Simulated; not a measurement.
**FeAs: pressure against volume**

One table from this session's results is given with a row withheld; the runs are named, their logs left out.

Program: an electronic-structure code. Level of theory: DFT PBE, scalar-relativistic. These are calculated values, not measurements.

1 further run of the same task is left out (set aside as unsound or not needed).

## Starting point

The structure is cubic, space group Fm-3m (No. 225). Conventional cell: a = 4.983 Å, b = 4.983 Å, c = 4.983 Å, α = 90.00°, β = 90.00°, γ = 90.00°. Around Fe (site symmetry m-3m) lie 6 As at 2.49 Å. Around As (site symmetry m-3m) lie 6 Fe at 2.49 Å.

Structure file:

```xyz
2
Lattice="0.0000 2.4914 2.4914 2.4914 0.0000 2.4914 2.4914 2.4914 0.0000" Properties=species:S:1:pos:R:3 pbc="T T T"
Fe    0.0000    0.0000    0.0000
As    2.4914    2.4914    2.4914
```

The cell was relaxed by PAW from a hypothetical start (rocksalt type); it needn't be the stable phase of this composition.

Atoms are numbered in the order of the input: Fe1, As2.

The first run:

Contents of input.yaml:

```yaml
crystal:
  lattice:
    - [0.0, 2.440973436, 2.440973436]
    - [2.440973436, 0.0, 2.440973436]
    - [2.440973436, 2.440973436, 0.0]
  atoms:
    - { symbol: Fe, position: [0.0, 0.0, 0.0], spin: 3.0 }
    - { symbol: As, position: [0.5, 0.5, 0.5] }
magnetization:
  spin_polarized: true
kpoints:
  mp_grid: { grid: [15, 15, 15] }
scf:
  occupations: { method: fermi_dirac, width: 0.05 }
hamiltonian:
  xc: pbe
  pseudopotentials: { kind: all_electron, lapw: { basis_error: 0.001 } }
output:
  forces: true
  stress: true
  eigenvalues: true
```

Steps of the session up to this table: Volume × 0.9405, LAPW; Volume × 0.9405, PAW; Volume × 0.9405, crystal datasets; Volume × 0.97, LAPW; Volume × 0.97, PAW; Volume × 1.03, LAPW; Volume × 1.03, PAW; Volume × 1.06, LAPW; Volume × 1.06, PAW; Volume × 1.06, crystal datasets.

One table of the session follows, with a row left open; its other results are not shown here.

It belongs to the step «Fits». 

| method | volume (Å³/atom) | moment Fe1 (μB) |
| --- | --- | --- |
| LAPW | 14.544 | 2.16 |
| LAPW | 15.000 | 2.30 |
| LAPW | 15.464 | 2.43 |
| LAPW | 15.928 | ? |
| LAPW | 16.392 | 2.67 |
| PAW | 14.544 | 2.10 |
| PAW | 15.000 | 2.23 |
| PAW | 15.464 | 2.36 |
| PAW | 15.928 | 2.49 |
| PAW | 16.392 | 2.61 |
| crystal datasets | 14.544 | 2.10 |
| crystal datasets | 15.464 | 2.37 |
| crystal datasets | 16.392 | 2.61 |

Estimate the missing values for LAPW, 15.928.

**Answer.** moment Fe1 (μB): 2.56. In the column «moment Fe1 (μB)» it lies between PAW, 15.928 (2.49) and PAW, 16.392 (2.61).

To keep in mind: Other magnetic orders may lie lower; this is the state that the run reached. Warnings in the runs' records: crystal datasets made, printed levels off.

Timing: 13 timed runs behind this (inputs of 2 atoms) took 19 to 97 s of wall time each (median 85 s), on one thread (processor not recorded). The program was a development build.
